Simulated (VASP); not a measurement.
The system is Hf3Ge.

```
Hf Ge
1.0
     3.22685    0.00000    0.00000
    -1.61343    2.79453    0.00000
     0.00000    0.00000   10.16893
Hf Ge
3 1
Cartesian
  0.0000 0.0000 0.0000
  0.0000 1.8630 7.5521
  0.0000 1.8630 2.6169
  0.0000 0.0000 5.0845
```

The cell was built by a generator and needn't be a form met in nature.

```yaml
Program: VASP 6.6.1
Task: relaxation of cell and atoms
Functional: PBE
Potentials_or_basis: VASP PAW PBE potentials, release 64 (Hf_pv, Ge_d)
Cutoff: 520 eV
k_mesh: 7 × 7 × 2
Occupations: gaussian, width 0.15 eV
Spin: no spin polarisation
```

At the start: pressure -8.3 GPa; volume 22.92 Å³/atom.

Task: Where does the relaxation end?

Result: Over 16 steps the energy falls by 78.3 meV/atom and the volume is 20.96 Å³/atom (-8.6 %); space group P-6m2 (No. 187, to 0.05 Å).

The path:
| step | energy change (eV) | largest force (eV/Å) | pressure (GPa) | volume (Å³) |
| --- | --- | --- | --- | --- |
| 1 | 0.0000 | 0.3303 | -8.34 | 91.70 |
| 2 | -0.0249 | 0.6352 | 11.94 | 76.71 |
| 3 | -0.2566 | 0.5290 | 0.20 | 83.57 |
| 4 | -0.2567 | 0.5314 | 1.49 | 83.30 |
| 5 | -0.2924 | 0.3739 | 0.69 | 83.32 |
| 6 | -0.2999 | 0.3011 | 0.97 | 83.31 |
| 7 | -0.2936 | 0.1544 | 1.39 | 83.29 |
| 8 | -0.3009 | 0.2806 | 1.07 | 83.31 |
| 9 | -0.3070 | 0.1099 | -1.30 | 85.09 |
| 10 | -0.3093 | 0.1679 | 0.26 | 84.47 |
| 11 | -0.3089 | 0.1397 | -1.56 | 84.75 |
| 12 | -0.3092 | 0.1586 | -0.44 | 84.59 |
| 13 | -0.3092 | 0.1517 | -0.55 | 84.62 |
| 14 | -0.3132 | 0.0487 | -1.08 | 84.15 |
| 15 | -0.3012 | 0.2094 | 1.53 | 82.95 |
| 16 | -0.3132 | 0.0038 | -0.18 | 83.85 |

Final structure:
```yaml
crystal:
  lattice:
    - [3.18133, 0.00000, 0.00000]
    - [-1.59066, 2.75511, 0.00000]
    - [0.00000, 0.00000, 9.56647]
  atoms:
    - { symbol: Hf, position: [0.00000, 0.00000, 0.00000] }
    - { symbol: Hf, position: [0.33333, 0.66667, 0.73404] }
    - { symbol: Hf, position: [0.33333, 0.66667, 0.26596] }
    - { symbol: Ge, position: [0.00000, 0.00000, 0.50000] }
```

Time and hardware: the PBE cell relaxation behind this (4 atoms in its input) took 2 min of wall time on one MPI rank of Intel Xeon 6975P-C (Granite Rapids). Launch command: `mpirun -np 1 vasp_std > vasp.out`. The host was shared, so the time is rough.
